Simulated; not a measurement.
175Lu nuclear quadrupole resonance in LuPO4

Cell: a structure deposited in the COD (the cell was measured well above room temperature), its atoms then relaxed with PBE in this cell.

Space group I4_1/amd:1 (No. 141); a = 6.7951, c = 5.9618 Å.

```
site  Wyckoff  site symmetry       x       y       z
  Lu       4a           -4m2  0.0000  0.5000  0.2500
   P       4b           -4m2  0.0000  0.0000  0.5000
   O      16h            .m.  0.0000  0.1776  0.3371
```

One atom of each set is listed; the run and its k-mesh use a cell of 12 atoms with edges of 5.65, 5.65, 5.65 Å.

Computed with an electronic-structure code: DFT, r2SCAN, plane waves and PAW, scalar-relativistic, 500 eV cutoff, Γ-centred 5×5×5 k-points, Fermi–Dirac smearing 0.02 eV.

175Lu: I = 7/2, Q = 3490 mb (year-2017 value). Static lattice, zero field.

Problem. The simulated lines lie at 14.4, 28.9, 43.3 MHz. What are |C_Q|, η and |V_zz| at Lu?

Solution. For I = 7/2 and η = 0 the lines are |C_Q|/14 times 1, 2 and 3; η shifts the lowest up most. Here |C_Q| = 202 MHz, η = 0.00 and |V_zz| = 2.40 × 10²¹ V/m². The calculation gives V_zz negative; the lines don't show the sign. The site has 8 O at 2.25–2.34 Å.

An axis of threefold or higher order runs through Lu, so V_zz lies along it and η is zero.

The largest force is 0.5 eV/Å, so the atoms aren't at the calculated equilibrium and relaxing them would move these values. Without spin–orbit coupling the gradients at and beside Lu can be off by some per cent, at some sites by more.

The run behind this (12 atoms in its input) took 39 s of wall time on one thread of Arm Neoverse V1. Command: `dft run input.yaml --threads 1 --pin off --max-ram 2560MiB --backend cpu --events-out ev --progress --plain --runs-dir out`. The host was shared, and the program was a development build.
